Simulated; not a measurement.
**Au/Be2C/Cd: current against voltage**

Aim: the current through Au/Be2C/Cd at finite bias, with the potential solved under that bias. The lower electrode is Au fcc(111), the upper one Cd hcp(0001); the barrier is Be2C fluorite(111) (whole trilayers). In the first transport cell, after relaxation, the nearest pair of electrode and barrier is Au–Be at 2.50 Å, along the normal, at the lower face and Cd–Be at 3.46 Å, at a slant, too long for a bond, at the upper one. A gap without bonds adds to the barrier. All share a net of side 2.942 Å, which strains the lower electrode by +0.0 %, the upper one by -2.9 % and the barrier by -3.9 %, against typed lattice constants near PBE's. The first steps treat the bulk electrodes alone.

Calculated with an electronic-structure code; PBE DFT, plane waves, PAW files, in the first sound run; inputs show where later runs differ.

**1. Starting point**

It takes space group Fm-3m (No. 225, cubic). The conventional cell has a = 4.160 Å, b = 4.160 Å, c = 4.160 Å, α = 90.00°, β = 90.00°, γ = 90.00°. Nearest to Au lie 12 Au at 2.94 Å.

**2. Layer spacing of the electrode, 3 atoms, electrode Au fcc(111)**

The electrode is held to the junction's net and relaxed along the normal; its spacing is used for the ideal lead layers.

input.yaml reads:

```yaml
crystal:
  lattice:
    - [2.942, 0.0, 0.0]
    - [-1.471, 2.5478467379, 0.0]
    - [0.0, 0.0, 7.2045841348]
  atoms:
    - { symbol: Au, position: [0.0, 0.0, 0.0] }
    - { symbol: Au, position: [0.3333333333, 0.6666666667, 0.3333333333] }
    - { symbol: Au, position: [0.6666666667, 0.3333333333, 0.6666666667] }
kpoints:
  mp_grid: { grid: [18, 18, 4] }
scf:
  occupations: { method: fermi_dirac, width: 0.1 }
  max_iter: 150
hamiltonian:
  xc: pbe
relax:
  f_tol: 0.01
  max_steps: 40
  cell: { fix: [a, b, angles] }
```

On the command line:

```console
$ dft run input.yaml --threads 4 --pin off --max-ram 16384MiB --backend cpu --events-out ev --progress --plain --runs-dir out
```

Numbers of over 12 decimals in the logs are rounded to 6 here.

Log:

```text
Engine: dft, aarch64-unknown-linux-gnu
Pseudopotentials: kind: paw
Pseudopotential: Au, paw, valence charge 19, recommended cutoff 420 eV (normal), Au.paw
Functional definition: PBE
  parameter kappa = 0.804
  parameter beta = 0.066725
  exchange = pbe_x(kappa = kappa, mu = beta*pi^2/3)
  correlation = pbe_c(beta = beta)
Crystal: 3 atoms, lattice volume = 54.004 Å³
Basis set: ecut = 420 eV, 1033 PW (Γ), exchange–correlation on 40×40×100 points (8 copies of the dense FFT grid, shifted against one another)
Bands: 35, of which v1, the nominal top of the filled ones, is band 29 counted from 1 (28 counted from 0)
Symmetry: 36 space group operations
Space group: R-3m (ITA 166), of the structure as read, at distance tolerance 3.8e-5 Å
k-points: 138 of 1296
Non-local potential: Au, projectors of the file, l = 0: 3, l = 1: 2, l = 2: 2, l = 3: 1
PAW form: soft (Blöchl's): semilocal exchange-correlation on the pseudo side does not see the compensation charge
PAW one-centre angular grid: Au, 590 points (default); XC on 64 Gauss nodes
Initial density: superposition of atomic densities (neutral atoms: chi_scale 0, normalization atom), corrected by the library's trained network
Initial wavefunctions: pseudopotential atomic-orbital guess
Functional: x = pbe(κ = 0.804, μ = 0.219515), c = pbe(β = 0.066725)
SCF iter   1: F=—  HF=-39447.993612 eV  |F-HF|=—  |Δ(HF+E_count)|=         —  Δρ=1.45e-3  dr2=1.81e-4  ethr=1.77e-3  ⟨swp⟩=5.6  Hψ=16505  notcnv=0  defer=34
preconditioner: auto → Kerker (q_TF=auto, 2.753 Å⁻¹)  [metal: Δε(μ)=0.048 eV  Ē_g=10.942 eV  σ=0.100 eV  W_gap=0.12  n_scr=24 (ndim 8)  ℏωp=29.0 eV  f_vac=0.000  D(μ)=0.92/eV (n_scr^D=4)]
SCF iter   2: F=—  HF=-39447.995765 eV  |F-HF|=—  |Δ(HF+E_count)|=   2.15e-3  Δρ=8.27e-4  dr2=6.96e-5  ethr=3.18e-7  ⟨swp⟩=3.0  Hψ=11294  notcnv=0  defer=41
SCF iter   3: F=—  HF=-39447.996017 eV  |F-HF|=—  |Δ(HF+E_count)|=   2.52e-4  Δρ=6.64e-5  dr2=1.60e-6  ethr=1.22e-7  ⟨swp⟩=2.0  Hψ=6985  notcnv=0  defer=41
SCF iter   4: F=—  HF=-39447.996017 eV  |F-HF|=—  |Δ(HF+E_count)|=   2.50e-7  Δρ=2.92e-5  dr2=3.46e-7  ethr=2.80e-9  ⟨swp⟩=2.0  Hψ=7007  notcnv=0  defer=41
iter 5 did not close the SCF: its close was put off for the readings that it lacked (scf_convergence_deferred on its scf_iter line)
SCF iter   5: F=-39447.996017 eV  HF=-39447.996017 eV  |F-HF|=5.33e-9  |Δ(HF+E_count)|=   1.21e-7  Δρ=7.01e-6  dr2=2.07e-8  ethr=6.07e-10  ⟨swp⟩=1.0  Hψ=4683  notcnv=0  defer=41
SCF iter   6: F=-39447.996017 eV  HF=-39447.996017 eV  |F-HF|=4.80e-10  |Δ(HF+E_count)|=   6.16e-9  Δρ=1.08e-6  dr2=2.24e-10  ethr=3.63e-11  ⟨swp⟩=2.0  Hψ=13858  notcnv=0
SCF 1 converged in 6 iterations: F = -39447.996017 eV  dr2 = 2.24e-10
  greatest PAW one-centre occupation: 1.000 electrons in one spin orbital (limit 2), on the Au atom at site 2 (counted from 0), in its partial waves of l = 0
relax step   1: F+E_penalty+E_count = -39447.99601729 eV  Δ(F+E_penalty+E_count) = +0.000e0 eV  max|allowed force component| = 2.485e-27 eV/Å  Δτ_max = 0.0000 Å  P = -0.194 GPa  Ω = 54.004 Å³  fix = [a, b, alpha, beta, gamma]  reactions: a -0.085, b -0.085 GPa  (6 SCF iters, dr2 threshold 1.00e-7 eV, accepted)
Crystal: 3 atoms, lattice volume = 53.800 Å³
Basis set: ecut = 420 eV, 1031 PW (Γ), exchange–correlation on 40×40×100 points (8 copies of the dense FFT grid, shifted against one another)
Initial density: handed on by an earlier stage of this run
Initial wavefunctions: those handed on with the density
iter 1 solved again at ethr=2.53e-7 eV; its pass at ethr=3.10e-3 eV (dr2=1.44e-4 eV) is discarded
SCF iter   1: F=—  HF=-39447.996197 eV  |F-HF|=—  |Δ(HF+E_count)|=         —  Δρ=3.74e-4  dr2=5.05e-5  ethr=2.53e-7  ⟨swp⟩=2.6  Hψ=21127  notcnv=0
preconditioner: auto → Kerker (q_TF=auto, 2.755 Å⁻¹)  [metal: Δε(μ)=0.040 eV  Ē_g=10.968 eV  σ=0.100 eV  W_gap=0.10  n_scr=24 (ndim 8)  ℏωp=29.1 eV  f_vac=0.000  D(μ)=0.91/eV (n_scr^D=2)]
SCF iter   2: F=—  HF=-39447.996187 eV  |F-HF|=—  |Δ(HF+E_count)|=   9.47e-6  Δρ=2.06e-4  dr2=1.32e-5  ethr=8.86e-8  ⟨swp⟩=1.9  Hψ=6602  notcnv=0
SCF iter   3: F=—  HF=-39447.996185 eV  |F-HF|=—  |Δ(HF+E_count)|=   2.19e-6  Δρ=3.36e-5  dr2=3.40e-7  ethr=2.32e-8  ⟨swp⟩=2.5  Hψ=6965  notcnv=0
SCF iter   4: F=-39447.996185 eV  HF=-39447.996185 eV  |F-HF|=8.70e-9  |Δ(HF+E_count)|=   1.25e-7  Δρ=7.87e-6  dr2=1.65e-8  ethr=5.26e-10  ⟨swp⟩=3.7  Hψ=14297  notcnv=0
SCF 2 converged in 4 iterations: F = -39447.996185 eV  dr2 = 1.65e-8
relax step   2: F+E_penalty+E_count = -39447.99618514 eV  Δ(F+E_penalty+E_count) = -1.678e-4 eV  max|allowed force component| = 1.055e-26 eV/Å  Δτ_max = 0.0000 Å  P = +0.338 GPa  Ω = 53.800 Å³  energy of the carried Pulay correction = +6.776e-5 eV  fix = [a, b, alpha, beta, gamma]  reactions: a +0.377, b +0.377 GPa  (4 SCF iters, dr2 threshold 3.00e-7 eV, accepted)
Crystal: 3 atoms, lattice volume = 53.879 Å³
iter 1 solved again at ethr=3.67e-8 eV; its pass at ethr=3.10e-3 eV (dr2=2.09e-5 eV) is discarded
SCF iter   1: F=—  HF=-39447.996223 eV  |F-HF|=—  |Δ(HF+E_count)|=         —  Δρ=1.46e-4  dr2=7.58e-6  ethr=3.67e-8  ⟨swp⟩=2.6  Hψ=20689  notcnv=0
preconditioner: auto → Kerker (q_TF=auto, 2.754 Å⁻¹)  [metal: Δε(μ)=0.027 eV  Ē_g=10.958 eV  σ=0.100 eV  W_gap=0.07  n_scr=24 (ndim 8)  ℏωp=29.1 eV  f_vac=0.000  D(μ)=0.91/eV (n_scr^D=2)]
SCF iter   2: F=—  HF=-39447.996222 eV  |F-HF|=—  |Δ(HF+E_count)|=   1.31e-6  Δρ=7.96e-5  dr2=1.94e-6  ethr=1.33e-8  ⟨swp⟩=1.9  Hψ=6652  notcnv=0
SCF iter   3: F=-39447.996222 eV  HF=-39447.996222 eV  |F-HF|=1.21e-8  |Δ(HF+E_count)|=   3.65e-7  Δρ=1.26e-5  dr2=4.41e-8  ethr=2.96e-10  ⟨swp⟩=2.7  Hψ=17526  notcnv=0
SCF 3 converged in 3 iterations: F = -39447.996222 eV  dr2 = 4.41e-8
relax step   3: F+E_penalty+E_count = -39447.99622168 eV  Δ(F+E_penalty+E_count) = -3.654e-5 eV  max|allowed force component| = 1.416e-26 eV/Å  Δτ_max = 0.0000 Å  P = +0.130 GPa  Ω = 53.879 Å³  energy of the carried Pulay correction = +4.155e-5 eV  fix = [a, b, alpha, beta, gamma]  reactions: a +0.197, b +0.197 GPa  (3 SCF iters, dr2 threshold 1.69e-7 eV, accepted)
Initial wavefunctions: pseudopotential atomic-orbital guess (no wavefunctions were taken with the density)
iter 1 solved again at ethr=8.71e-10 eV; its pass at ethr=3.10e-3 eV (dr2=4.97e-7 eV) is discarded
SCF iter   1: F=—  HF=-39447.996180 eV  |F-HF|=—  |Δ(HF+E_count)|=         —  Δρ=1.46e-5  dr2=4.49e-8  ethr=8.71e-10  ⟨swp⟩=4.1  Hψ=33170  notcnv=0
preconditioner: auto → Kerker (q_TF=auto, 2.754 Å⁻¹)  [metal: Δε(μ)=0.028 eV  Ē_g=10.957 eV  σ=0.100 eV  W_gap=0.07  n_scr=24 (ndim 8)  ℏωp=29.1 eV  f_vac=0.000  D(μ)=0.91/eV (n_scr^D=2)]
SCF iter   2: F=—  HF=-39447.996180 eV  |F-HF|=—  |Δ(HF+E_count)|=   5.09e-7  Δρ=9.11e-6  dr2=1.74e-8  ethr=7.88e-11  ⟨swp⟩=1.0  Hψ=4830  notcnv=0
SCF iter   3: F=—  HF=-39447.996180 eV  |F-HF|=—  |Δ(HF+E_count)|=   1.10e-8  Δρ=8.58e-7  dr2=3.20e-10  ethr=3.05e-11  ⟨swp⟩=2.5  Hψ=8609  notcnv=0
SCF iter   4: F=—  HF=-39447.996180 eV  |F-HF|=—  |Δ(HF+E_count)|=  1.46e-10  Δρ=3.82e-7  dr2=5.29e-11  ethr=1.00e-12  ⟨swp⟩=5.0  Hψ=19595  notcnv=0
SCF iter   5: F=-39447.996180 eV  HF=-39447.996180 eV  |F-HF|=7.28e-12  |Δ(HF+E_count)|=  2.91e-11  Δρ=6.62e-8  dr2=2.05e-12  ethr=1.00e-12  ⟨swp⟩=5.0  Hψ=19502  notcnv=0
SCF 4 converged in 5 iterations: F = -39447.996180 eV  dr2 = 2.05e-12
relax step   4: F+E_penalty+E_count = -39447.99617970 eV  Δ(F+E_penalty+E_count) = +4.199e-5 eV  max|allowed force component| = 3.736e-27 eV/Å  Δτ_max = 0.0000 Å  P = +0.131 GPa  Ω = 53.879 Å³  fix = [a, b, alpha, beta, gamma]  reactions: a +0.197, b +0.197 GPa  stress off target by 2.75e-3 GPa on what of the cell is left free  SCF on the basis re-selected at this cell (its energy is not comparable with the rows above)  (5 SCF iters)
basis re-selected at this cell: Δ(F+E_penalty+E_count) = +4.199e-5 eV, ΔP = +0.000 GPa vs the last step (what re-selecting the basis moved, of the pressure what is left beyond the Pulay correction that the steps carried, after the strain that the cell walked since its last selection, with what the two solves' SCF thresholds leave and, on support functions, any second-order correction that the steps lacked; it is no m [...]
SCF converged after 5 iterations
Free energy (F): -39447.996180 eV
Harris-Foulkes:  -39447.996180 eV  (|F-HF|=7.28e-12)
Internal energy: -39447.966508 eV  (E = F + TS)
E sigma→0 (E₀):  -39447.981344 eV
Entropy (-TS):   -0.029672 eV (-9.891 meV/atom)
Fermi energy:    19.230286 eV
--- Per-component energies (eV) ---
  E_band       = -688.219811
  E_kinetic    = 1812.360778
  E_local      = -5346.113218  (includes V_loc(G=0)·N_el)
  E_nonlocal   = 223.129565
  E_hartree    = 2265.749701
  E_xc         = -683.000000
  E_vxc        = -824.297410  (∫ρ·V_xc dr)
  E_paw        = -29120.256112  (= ΣΔE_a)
  E_vpaw       = -1084.803135  (= ΣTr[D̂ρ^β])
  E_aug_tail   = 0.004160  (compensation charges beyond the density's cutoff)
  E_ewald      = -8599.841382
  E_smearing   = -0.029672  (= −TS)
  E_closure    = -0.000000  (closes the sum)
  Σ components = -39447.996180   (vs F -39447.996180, Δ=0.00e0)
--- Forces (eV/Å), atoms counted from 1 ---
  atom   1  Au     0.00000000    -0.00000000     0.00000000
  atom   2  Au     0.00000000     0.00000000     0.00000000
  atom   3  Au     0.00000000     0.00000000    -0.00000000
  max |Σ_I F_I| component: 5.60e-27 eV/Å
--- Stress (GPa, compression-positive) ---
        0.197279      -0.000000       0.000000
        0.000000       0.197279       0.000000
        0.000000       0.000000      -0.002751
  P = ⅓ Tr σ = 0.1306 GPa (1.306 kbar)
--- Relaxed structure (3 steps of the walk, 3 accepted, 1 SCFs on fresh bases) ---
  F+E_penalty+E_count = -39447.99617970 eV   max|allowed force component| = 3.736e-27 eV/Å   (the final SCF, on the basis selected at the relaxed cell)
  cell:  # Å, volume = 53.8789 Å³
    - [2.942000, 0, 0]
    - [-1.471000, 2.547847, 0]
    - [0, 0, 7.187906]
  atoms:
    - { symbol: Au, position: [0, 0, 0] }
    - { symbol: Au, position: [0.333333, 0.666667, 0.333333] }
    - { symbol: Au, position: [0.666667, 0.333333, 0.666667] }
```

It took 9.3 s on 4 threads of Arm Neoverse V1, shared host; peak memory 0.47 GiB.

The steps of the relaxation:

```csv
step,energy less that of the first step (eV),largest force component (eV/Å),pressure (GPa),volume (Å³)
1,0.0000,0.0000,-0.19,54.00
2,-0.0002,0.0000,0.34,53.80
3,-0.0002,0.0000,0.13,53.88
4*,-0.0002,0.0000,0.13,53.88
```

Relaxation steps marked * repeat the geometry before them on a plane-wave basis chosen anew for their cell, so energy and pressure can jump there.

The run keeps the 36 symmetry operations that it works with, so distortions that break them were not tested.

```csv
cell as run,before,after,change
a (Å),2.942,2.942,-0.0 %
b (Å),2.942,2.942,-0.0 %
c (Å),7.205,7.188,-0.2 %
volume (Å³/atom),18.00,17.96,-0.2 %
```

Final coordinates:

```xyz
3
Lattice="2.9420 0.0000 0.0000 -1.4710 2.5478 0.0000 0.0000 0.0000 7.1879" Properties=species:S:1:pos:R:3 pbc="T T T"
Au    0.0000    0.0000    0.0000
Au    0.0000    1.6986    2.3960
Au    1.4710    0.8493    4.7919
```

This step gave:

* free energy: -39447.9962 eV
* Fermi energy: 19.23 eV
* pressure: 0.1306 GPa

The cell shrank by 0.2 % in volume.

**3. The strained electrode, 2 atoms, electrode Cd hcp(0001)**

System of this step: Cd. It takes space group P6_3/mmc (No. 194, hexagonal). The conventional cell has a = 2.942 Å, b = 2.942 Å, c = 5.816 Å, α = 90.00°, β = 90.00°, γ = 120.00°. Cd has 6 Cd at 2.94 Å nearest.

The electrode is held to the junction's net and relaxed along the normal; its spacing is used for the ideal lead layers.

input.yaml, the sections that differ from step 2:

```yaml
crystal:
  lattice:
    - [2.942, 0.0, 0.0]
    - [-1.471, 2.5478467379, 0.0]
    - [0.0, 0.0, 5.8158811881]
  atoms:
    - { symbol: Cd, position: [0.0, 0.0, 0.0] }
    - { symbol: Cd, position: [0.3333333333, 0.6666666667, 0.5] }
kpoints:
  mp_grid: { grid: [18, 18, 5] }
# scf, hamiltonian, relax: as in step 2
```

Log:

```text
[...]
Crystal: 2 atoms, lattice volume = 43.594 Å³
Basis set: ecut = 420 eV, 835 PW (Γ), exchange–correlation on 40×40×80 points (8 copies of the dense FFT grid, shifted against one another)
Bands: 24, of which v1, the nominal top of the filled ones, is band 20 counted from 1 (19 counted from 0)
Symmetry: 24 space group operations
[...]
k-points: 111 of 1620
[...]
SCF iter   1: F=—  HF=-16508.887859 eV  |F-HF|=—  |Δ(HF+E_count)|=         —  Δρ=9.36e-4  dr2=4.40e-4  ethr=1.77e-3  ⟨swp⟩=5.6  Hψ=10216  notcnv=0
[...]
SCF iter   6: F=-16508.888369 eV  HF=-16508.888369 eV  |F-HF|=1.49e-10  |Δ(HF+E_count)|=   1.31e-8  Δρ=1.40e-6  dr2=6.91e-10  ethr=3.37e-11  ⟨swp⟩=1.8  Hψ=7336  notcnv=0
SCF 1 converged in 6 iterations: F = -16508.888369 eV  dr2 = 6.91e-10
[...]
relax step   1: F+E_penalty+E_count = -16508.88836881 eV  Δ(F+E_penalty+E_count) = +0.000e0 eV  max|allowed force component| = 0.000e0 eV/Å  Δτ_max = 0.0000 Å  P = +3.255 GPa  Ω = 43.594 Å³  fix = [a, b, alpha, beta, gamma]  reactions: a +4.061, b +4.061 GPa  (6 SCF iters, dr2 threshold 1.00e-7 eV, accepted)
Crystal: 2 atoms, lattice volume = 44.481 Å³
Basis set: ecut = 420 eV, 859 PW (Γ), exchange–correlation on 40×40×80 points (8 copies of the dense FFT grid, shifted against one another)
[...]
SCF iter   5: F=-16508.894402 eV  HF=-16508.894402 eV  |F-HF|=2.43e-9  |Δ(HF+E_count)|=   5.58e-8  Δρ=9.68e-6  dr2=3.36e-8  ethr=5.00e-10  ⟨swp⟩=4.0  Hψ=8808  notcnv=0
SCF 2 converged in 5 iterations: F = -16508.894402 eV  dr2 = 3.36e-8
relax step   2: F+E_penalty+E_count = -16508.89440245 eV  Δ(F+E_penalty+E_count) = -6.034e-3 eV  max|allowed force component| = 4.626e-18 eV/Å  Δτ_max = 0.0000 Å  P = +2.499 GPa  Ω = 44.481 Å³  energy of the carried Pulay correction = -3.507e-4 eV  fix = [a, b, alpha, beta, gamma]  reactions: a +3.399, b +3.399 GPa  (5 SCF iters, dr2 threshold 2.00e-7 eV, accepted)
Crystal: 2 atoms, lattice volume = 45.138 Å³
Basis set: ecut = 420 eV, 861 PW (Γ), exchange–correlation on 40×40×80 points (8 copies of the dense FFT grid, shifted against one another)
[...]
SCF iter   5: F=-16508.895719 eV  HF=-16508.895719 eV  |F-HF|=1.22e-9  |Δ(HF+E_count)|=   1.83e-8  Δρ=6.55e-6  dr2=1.68e-8  ethr=5.00e-10  ⟨swp⟩=3.9  Hψ=8087  notcnv=0
SCF 3 converged in 5 iterations: F = -16508.895719 eV  dr2 = 1.68e-8
relax step   3: F+E_penalty+E_count = -16508.89571938 eV  Δ(F+E_penalty+E_count) = -1.317e-3 eV  max|allowed force component| = 5.551e-17 eV/Å  Δτ_max = 0.0000 Å  P = +2.005 GPa  Ω = 45.138 Å³  energy of the carried Pulay correction = -6.036e-4 eV  fix = [a, b, alpha, beta, gamma]  reactions: a +2.973, b +2.973 GPa  (5 SCF iters, dr2 threshold 2.00e-7 eV, accepted)
[...]
relax step   4: F+E_penalty+E_count = -16508.89570765 eV  Δ(F+E_penalty+E_count) = +1.173e-5 eV  max|allowed force component| = 1.342e-16 eV/Å  Δτ_max = 0.0000 Å  P = +1.955 GPa  Ω = 45.210 Å³  energy of the carried Pulay correction = -6.308e-4 eV  fix = [a, b, alpha, beta, gamma]  reactions: a +2.932, b +2.932 GPa  (4 SCF iters, dr2 threshold 1.18e-8 eV, accepted)
Basis set: ecut = 420 eV, 861 PW (Γ), exchange–correlation on 40×40×90 points (8 copies of the dense FFT grid, shifted against one another)
[...]
SCF iter   6: F=-16508.896281 eV  HF=-16508.896281 eV  |F-HF|=3.64e-12  |Δ(HF+E_count)|=  3.64e-12  Δρ=7.01e-8  dr2=3.11e-12  ethr=1.00e-12  ⟨swp⟩=4.9  Hψ=9117  notcnv=0
SCF 5 converged in 6 iterations: F = -16508.896281 eV  dr2 = 3.11e-12
relax step   5: F+E_penalty+E_count = -16508.89628058 eV  Δ(F+E_penalty+E_count) = -5.729e-4 eV  max|allowed force component| = 1.665e-16 eV/Å  Δτ_max = 0.0000 Å  P = +1.947 GPa  Ω = 45.210 Å³  fix = [a, b, alpha, beta, gamma]  reactions: a +2.927, b +2.927 GPa  stress off target by 1.29e-2 GPa on what of the cell is left free  SCF on the basis re-selected at this cell (its energy is not comparable with the rows above)  (6 SCF iters)
basis re-selected at this cell: Δ(F+E_penalty+E_count) = -5.729e-4 eV, ΔP = -0.007 GPa vs the last step (what re-selecting the basis moved, of the pressure what is left beyond the Pulay correction that the steps carried, after the strain that the cell walked since its last selection, with what the two solves' SCF thresholds leave and, on support functions, any second-order correction that the steps lacked; it is no measure of the basis error at this ecutwfc). The dense FFT grid was sized anew with the basis: this SCF ran on 20×20×45 points, the steps before it on 20×20×40, so part of this shift can come from that change (see relax.cell in the input reference). [rest of the remark cut]
SCF converged after 6 iterations
Free energy (F): -16508.896281 eV
[...]
Internal energy: -16508.879692 eV  (E = F + TS)
E sigma→0 (E₀):  -16508.887986 eV
Entropy (-TS):   -0.016588 eV (-8.294 meV/atom)
Fermi energy:    13.744868 eV
[...]
--- Stress (GPa, compression-positive) ---
        2.927205       0.000000       0.000000
        0.000000       2.927205       0.000000
        0.000000       0.000000      -0.012856
  P = ⅓ Tr σ = 1.9472 GPa (19.472 kbar)
--- Relaxed structure (4 steps of the walk, 4 accepted, 1 SCFs on fresh bases) ---
[...]
cell:  # Å, volume = 45.2100 Å³
    - [2.942000, 0, 0.0]
    - [-1.471000, 2.547847, 0.0]
    - [0.0, 0.0, 6.031406]
  atoms:
    - { symbol: Cd, position: [9.251858539620035e-18, -5.08852219630634e-17, 0.0] }
    - { symbol: Cd, position: [0.333333, 0.666667, 0.5] }
```

The job ended after 5.9 s (4 threads; peak memory 0.39 GiB; 22 s of CPU time).

Relaxation path:

```csv
step,energy less that of the first step (eV),largest force component (eV/Å),pressure (GPa),volume (Å³)
1,0.0000,0.0000,3.25,43.59
2,-0.0060,0.0000,2.50,44.48
3,-0.0073,0.0000,2.01,45.14
4,-0.0073,0.0000,1.95,45.21
5*,-0.0079,0.0000,1.95,45.21
```

Relaxation steps marked * repeat the geometry before them on a plane-wave basis chosen anew for their cell, so energy and pressure can jump there.

Forces are held to the 24 operations that the run works with; a distortion that breaks them can't arise in this run.

```csv
"conventional cell, symmetrised",before,after,change
a (Å),2.942,2.942,-0.0 %
b (Å),2.942,2.942,-0.0 %
c (Å),5.816,6.031,+3.7 %
volume (Å³/atom),21.80,22.61,+3.7 %
```

Final coordinates:

```xyz
2
Lattice="2.9420 0.0000 0.0000 -1.4710 2.5478 0.0000 0.0000 0.0000 6.0314" Properties=species:S:1:pos:R:3 pbc="T T T"
Cd    0.0000    0.0000    0.0000
Cd    0.0000    1.6986    3.0157
```

Numbers from this step:

| Quantity | Value |
| --- | --- |
| free energy | -16508.8963 eV |
| Fermi energy | 13.74 eV |
| pressure | 1.947 GPa |

(Part 1 of 5 ends here.)

[Logs are printed without paths, hosts, clocks, repeated set-up lines and the standing remarks that a program may print on its own settings, such as how far it seeks lower states.]

[Hosts, paths, dates, database ids (printed as entryN), source tags and the programs' standing remarks are cut or masked in the printed files.]
